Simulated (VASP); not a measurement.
# Bi₂Se₃: relaxation of the cell

Bi₂Se₃, R-3m (no. 166), 5 atoms in the cell. PBE; PAW potentials Bi_d_GW, Se_GW (PBE set).

What the run is for: choice of potentials; Relaxation passes: 2.

## Input

INCAR.step1:
```
SYSTEM = Bi2Se3
ALGO     = Normal         ! electronic algorithm
EDIFF    = 1E-7           ! SCF threshold, eV
EDIFFG   = -0.005         ! ionic threshold
EFERMI   = MIDGAP       
ENCUT    = 500            ! plane-wave cutoff, eV
GGA      = PE             ! functional
GGA_COMPAT= .False.      
IBRION   = 2              ! ionic algorithm
ISIF     = 3              ! what is computed and relaxed
ISMEAR   = 0              ! smearing method
KPAR     = 2            
LASPH    = .True.         ! aspherical terms in the spheres
LCHARG   = .False.        ! write CHGCAR
LREAL    = .False.        ! projectors in reciprocal space
LWAVE    = .False.        ! write WAVECAR
NELM     = 120            ! most SCF steps
NELMIN   = 4            
NSW      = 60             ! ionic steps
PREC     = Accurate       ! precision mode
SIGMA    = 0.03           ! smearing width, eV
```

INCAR.step3, as INCAR.step1 but for:
```
- EDIFFG = -0.005
- IBRION = 2
- ISIF = 3
- NELMIN = 4
- NSW = 60
+ ISIF = 2
```

KPOINTS:
```
k-points
0
Gamma
  6 6 6
```

POSCAR.step1:
```
Bi2Se3
1.0
    2.0715000000      1.1959810826      9.5453333333
   -2.0715000000      1.1959810826      9.5453333333
    0.0000000000     -2.3919621653      9.5453333333
Bi Se
2 3
Direct
    0.5992000000      0.5992000000      0.5992000000
    0.4008000000      0.4008000000      0.4008000000
    0.7883000000      0.7883000000      0.7883000000
    0.2117000000      0.2117000000      0.2117000000
    0.0000000000      0.0000000000      0.0000000000
```

Commands (each step's output is kept before the next begins):
```
cat potpaw_PBE.64/Bi_d_GW/POTCAR potpaw_PBE.64/Se_GW/POTCAR > POTCAR
cp INCAR.step1 INCAR
cp POSCAR.step1 POSCAR
mpirun -np 2 vasp_std > vasp.out
cp CONTCAR POSCAR
mpirun -np 2 vasp_std > vasp.out
cp CONTCAR POSCAR
cp INCAR.step3 INCAR
mpirun -np 2 vasp_std > vasp.out
```

## Result

- Volume (A^3): 155.360
- Pressure left (GPa): 0.02
- Ionic steps: 36
- SCF steps in all: 322

Ionic steps, the passes one after another, each with its plane waves set up anew:

| Step | Energy (eV) | Largest force (eV/A) | Volume (A^3/atom) | Pressure (GPa) | SCF steps |
|---|---|---|---|---|---|
| 1 | -20.14739 | 0.1851 | 28.3780 | 2.44 | 14 |
| 2 | -20.16821 | 0.3687 | 30.1913 | -1.43 | 13 |
| 3 | -20.18774 | 0.1517 | 29.4239 | 0.04 | 10 |
| 4 | -20.18964 | 0.1255 | 29.4857 | 0.03 | 9 |
| 5 | -20.19311 | 0.1229 | 29.6716 | -0.02 | 10 |
| 6 | -20.19011 | 0.3120 | 30.0458 | -0.09 | 9 |
| 7 | -20.19358 | 0.1754 | 29.7729 | -0.04 | 10 |
| 8 | -20.19515 | 0.1636 | 29.8051 | -0.04 | 8 |
| 9 | -20.19933 | 0.1317 | 29.9016 | -0.04 | 8 |
| 10 | -20.20564 | 0.0670 | 30.0942 | -0.03 | 10 |
| 27 | -20.22318 | 0.0188 | 30.8974 | -0.01 | 7 |
| 28 | -20.22316 | 0.0349 | 30.9783 | -0.02 | 9 |
| 29 | -20.22320 | 0.0257 | 30.9329 | -0.02 | 8 |
| 30 | -20.22322 | 0.0243 | 30.9353 | -0.01 | 6 |
| 31 | -20.22326 | 0.0200 | 30.9423 | 0.00 | 8 |
| 32 | -20.22331 | 0.0116 | 30.9564 | 0.04 | 8 |
| 33 | -20.22331 | 0.0053 | 30.9846 | 0.11 | 8 |
| 34 | -20.22333 | 0.0066 | 30.9706 | 0.07 | 8 |
| 35 | -20.22337 | 0.0057 | 30.9959 | 0.06 | 8 |
| 36 | -20.22345 | 0.0010 | 31.0721 | 0.02 | 9 |

The volume after each pass is 30.8134, 31.0721 A^3/atom.

VASP 6.6.1 took 6179 s on 2 cores (Intel Xeon 6975P-C (Granite Rapids)), a shared host.
